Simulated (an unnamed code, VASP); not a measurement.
## BP in VASP and in the unnamed code

File INCAR:

```
SYSTEM = BP
PREC = Accurate
ENCUT = 520
EDIFF = 1E-6
ISMEAR = 0
SIGMA = 0.02
LREAL = .False.
LASPH = .True.
NELM = 100
ALGO = Fast
ISIF = 2
LWAVE = .False.
LCHARG = .False.
LDIPOL = .True.
IDIPOL = 3
DIPOL = 0.5 0.5 0.500
GGA = CA
NBANDS = 11
```

The input KPOINTS:

```
Automatic mesh
0
Gamma
  12 12 1
  0 0 0
```

The input POSCAR:

```
BP
1.0
    3.2470000000      0.0000000000      0.0000000000
   -1.6235000000      2.8119844861      0.0000000000
    0.0000000000      0.0000000000     28.0000000000
B P
1 1
Direct
    0.3333333333      0.6666666667      0.5127500000
    0.6666666667      0.3333333333      0.4872500000
```

Input for the unnamed code:

```yaml
crystal:
  lattice:
    - [3.247, 0.0, 0.0]
    - [-1.6235, 2.8119844861, 0.0]
    - [0.0, 0.0, 28.0]
  atoms:
    - { symbol: B, position: [0.3333333333, 0.6666666667, 0.51275] }
    - { symbol: P, position: [0.6666666667, 0.3333333333, 0.48725] }
  periodic: [true, true, false]
basis:
  ecutwfc: 420
kpoints:
  mp_grid: { grid: [12, 12, 1] }
hamiltonian:
  xc: lda
scf:
  occupations: { method: gaussian, width: 0.02 }
output:
  forces: true
  stress: true
  eigenvalues: true
```

Alike in both runs: task single point; functional LDA; k mesh 12 × 12 × 1; occupations gaussian, width 0.02 eV; no spin polarisation.

|  | VASP | unnamed code |
| --- | --- | --- |
| version | VASP 6.6.1 | unnamed code |
| potentials or method | VASP PAW LDA potentials, release 64 (B, P) | scalar-relativistic, plane waves, PAW |
| plane-wave cutoff (eV) | 520 | 420 |
| valence electrons in the cell | 8 | 8 |

VASP gave:

| Property | Result |
| --- | --- |
| gap on the k mesh at the Fermi level (eV) | 0.76 |
| least direct gap on the mesh (eV) | 1.31 |
| rms of the force components (eV/Å) | 2.164 |

Which values does the unnamed code return?

gap on the k mesh at the Fermi level (eV): 0.77; least direct gap on the mesh (eV): 1.30; rms of the force components (eV/Å): 2.159.

Atom by atom the forces differ by 0.004 eV/Å (rms over components).

Expect the measured gap to be larger: semilocal functionals such as LDA lack the derivative discontinuity.

Run times:

- unnamed code: 4.1 s of wall time on 1 thread of an Intel Xeon Platinum 8375C (Ice Lake), started by `dft run input.yaml --threads 1 --pin off --max-ram 3072MiB --backend cpu --events-out ev --progress --plain --runs-dir out`.

Each run was timed once on a host shared with other jobs, which can slow it. A time includes anything else that the run computed. The unnamed code was a development build. These times show the scale of the cost.
